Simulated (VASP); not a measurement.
A run of VASP 6.6.1 is set up as follows.

INCAR

```
SYSTEM = AlGaAs2
PREC     = Accurate       ! precision mode
ENCUT    = 520            ! plane-wave cutoff, eV
EDIFF    = 1E-6           ! SCF threshold, eV
ISMEAR   = -1             ! smearing method
SIGMA    = 0.112          ! smearing width, eV
LREAL    = .False.        ! projectors in reciprocal space
LASPH    = .True.         ! aspherical terms in the spheres
NELM     = 100            ! most SCF steps
ALGO     = Normal         ! electronic algorithm
ISIF     = 2              ! what is computed and relaxed
LWAVE    = .False.        ! write WAVECAR
LCHARG   = .False.        ! write CHGCAR
GGA      = PS             ! functional
NBANDS   = 21             ! bands
```

Contents of KPOINTS:

```
regular mesh
0
Gamma
  4 4 4
  0 0 0
```

POSCAR

```
AlGaAs2
1.0
    2.0066904829      1.1585632905      6.5457005996
   -2.0066904829      1.1585632905      6.5457005996
    0.0000000000     -2.3171265810      6.5457005996
Al Ga As
1 1 2
Direct
    1.0390286427      0.0247411792     -0.0591212133
    0.4810876853      0.4978396459      0.5320634099
    0.4043670663      0.4024958261      0.3153948229
    0.8489805970      0.8404077752      0.9258610941
```

Potentials or basis: VASP PAW PBE potentials, release 64 (Al, Ga_d, As).

Command:

```sh
$ cat potpaw_PBE.64/Al/POTCAR potpaw_PBE.64/Ga_d/POTCAR potpaw_PBE.64/As/POTCAR > POTCAR
$ mpirun -np 1 vasp_std > vasp.out
```

(1) What does it give for the largest force?

(2) Estimate the band gap on the k mesh.

(3) Estimate the pressure.

Results:

(1) 1.777 eV/Å.

(2) 0.27 eV, direct.

(3) 0.3 GPa.

Caveat: the k mesh is coarse (spacing up to 0.46 Å⁻¹), so the values aren't converged; the PAW data sets were made with another functional, which shifts forces and pressure a little.

Run time: the PBEsol single point behind this (4 atoms in its input) needed 2.1 min on one MPI rank of AMD EPYC 9R45 (Zen 5). The host was shared with other jobs.
